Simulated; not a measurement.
## Convex hull of Ba–Y

Level of theory: DFT PBE, scalar-relativistic, plane waves, PAW. Settings: cutoff 420 eV, Γ-centred meshes spaced at most about 0.3 Å⁻¹, and about 0.25 Å⁻¹ or finer for metals (2π included), Gaussian smearing. No spin polarisation.

Energies over the elements count from the elements' standard structures at the same level, with no fitted energy shifts.

All energies are static (0 K, no zero-point motion).

Database cells and invented structures were relaxed alike (other known phases may be missing); the table has the lowest at each composition. The lowest database cell of Ba (-0.001) lies slightly below the reference, and the hull starts from that value.

| phase | lowest structure | reached from | V (Å³/atom) | ΔE_f (eV/atom) | above hull (eV/atom) | gap on mesh (eV) |
| --- | --- | --- | --- | --- | --- | --- |
| Ba4Y | Im-3m (No. 229) | Hg4Pt type (Im-3m) | 65.1 | 0.468 | 0.469 | 0.00 |
| Ba3Y | Fm-3m (No. 225) | BiF3 (D0_3) type (Fm-3m) | 51.4 | 0.206 | 0.207 | 0.00 |
| BaY | Pm-3m (No. 221) | LiMg type (P4/mmm), changed on relaxing | 43.2 | 0.336 | 0.337 | 0.00 |
| BaY2 | P4_2/mnm (No. 136) | rutile type (P4_2/mnm) | 42.2 | 1.049 | 1.050 | 0.00 |
| BaY3 | Pm-3m (No. 221) | ReO3 type (Pm-3m) | 49.9 | 1.605 | 1.606 | 0.00 |

No compound lies below the elements; the nearest is Ba3Y at 0.206 eV/atom.

Ba3Y in this cell would release 207 meV/atom by parting into 75.0 % Ba + 25.0 % Y (shares of atoms). BaY in this cell would release 0.34 eV/atom by parting into 50.0 % Ba + 50.0 % Y (shares of atoms). Ba4Y in this cell would release 0.47 eV/atom by parting into 80.0 % Ba + 20.0 % Y (shares of atoms). Some structure types and database cells were kept out of the candidates from the start, so a known form may be missing.
